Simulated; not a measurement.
Relaxing iron (hcp)

Level of theory: DFT, PBEsol, plane waves (420 eV) with PAW, scalar-relativistic. The PAW files were generated under PBE, with cores re-solved for the functional.

k-point mesh 14×14×8, Fermi-Dirac smearing 0.1 eV, no spin polarisation. Cell and atoms relax.

Starting structure:

```cif
data_structure
_symmetry_space_group_name_H-M 'P 1'
_symmetry_Int_Tables_number 1
_cell_length_a 2.5538
_cell_length_b 2.5538
_cell_length_c 4.1703
_cell_angle_alpha 90.000
_cell_angle_beta 90.000
_cell_angle_gamma 120.000
_cell_volume 23.55
loop_
_atom_site_label
_atom_site_type_symbol
_atom_site_fract_x
_atom_site_fract_y
_atom_site_fract_z
_atom_site_occupancy
Fe1 Fe 0.33333 0.66667 0.25000 1
Fe2 Fe 0.66667 0.33333 0.75000 1
```

Task: The pressure at the start is -38.2 GPa. By how much does the volume change?

Result: From 11.78 to 9.83 Å³ per atom, -16.6 %. The final cell has a = 2.430 Å, c = 3.843 Å (c/a = 1.581).

Task: How much energy does the relaxation gain?

Result: 286.1 meV per atom.

Path of the relaxation (the plane waves are chosen anew near the end, which can shift the energy a little):

```
step  E − E(final) (meV/atom)  V (Å³/atom)  P (GPa)  max force (eV/Å)
   0                   286.06       11.777   -38.23             0.000
   1                    40.29       10.475   -17.81             0.000
   2                     8.81        9.542    10.21             0.000
   3                    -0.80        9.863    -1.22             0.000
   4                    -1.01        9.828    -0.08             0.000
   5                    -1.02        9.826     0.00             0.000
   6                     0.00        9.826     0.01             0.000
```

Spin polarisation is off here; a magnetic state may lie lower.

Time and hardware: the PBEsol relaxation behind this (2 atoms in its input) needed 12 s (wall time) on 2 threads (processor not recorded). The program was a development build.
